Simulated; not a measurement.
Stability checks on a candidate for Cs₂MnGaC₆N₆

The cell was found from a structure generator's guess, not taken from experiment.

These are results of an electronic-structure code, DFT PBE, scalar-relativistic, plane waves, PAW, not measurements. The final run on the 16-atom cell used 420 eV, a Γ-centred 4×4×4 mesh, 0.02 eV smearing and no spin polarisation.

```cif
data_structure
_symmetry_space_group_name_H-M 'Fm-3m'
_symmetry_Int_Tables_number 225
_cell_length_a 10.2581
_cell_length_b 10.2581
_cell_length_c 10.2581
_cell_angle_alpha 90.000
_cell_angle_beta 90.000
_cell_angle_gamma 90.000
_cell_volume 1079.43
loop_
_atom_site_label
_atom_site_type_symbol
_atom_site_symmetry_multiplicity
_atom_site_Wyckoff_symbol
_atom_site_fract_x
_atom_site_fract_y
_atom_site_fract_z
_atom_site_occupancy
Cs1 Cs 8 c 0.25000 0.75000 0.75000 1
Mn1 Mn 4 a 0.00000 0.00000 0.00000 1
Ga1 Ga 4 b 0.50000 0.00000 0.00000 1
C1 C 24 e 0.18525 0.00000 0.00000 1
N1 N 24 e 0.30085 0.00000 0.00000 1
```

Energies over the elements count from the elements' standard structures at the same level (N₂ as a molecule), with no fitted energy shifts.

Problem. These tests were run: energy against the elements; phonons at Γ; elastic tensor. What do they show?

Solution.

```
                       test                       result
energy against the elements               −0.144 eV/atom
               phonons at Γ  lowest optical mode 42 cm⁻¹
             elastic tensor       least eigenvalue 8 GPa
```

It fails none of these tests. Other phases of the system weren't compared here, so this isn't yet thermodynamic stability. Phonons away from Γ weren't computed.

The reference form of C is held partly by dispersion forces, which this level lacks. Trial moments died out on the coarse mesh, so the last step has no spin; another magnetic start might hold. The run for the phonons used a 4×4×4 k mesh. The run for the elastic tensor used a 4×4×4 k mesh.

Wall times, where recorded: PBE single point (16 atoms), 17 s; PBE cell relaxation (2 runs, 16 atoms), 18 to 51 s each; PBE elastic-constant run (16 atoms), 4.1 min; PBE phonon run, 16 min. They ran on one thread of Intel Xeon 6975P-C (Granite Rapids). Launch command: `dft run input.yaml --threads 1 --pin off --max-ram 2560MiB --backend cpu --events-out ev --progress --plain --runs-dir out`. This isn't a like-for-like benchmark. The hosts were shared, and the program was a development build.
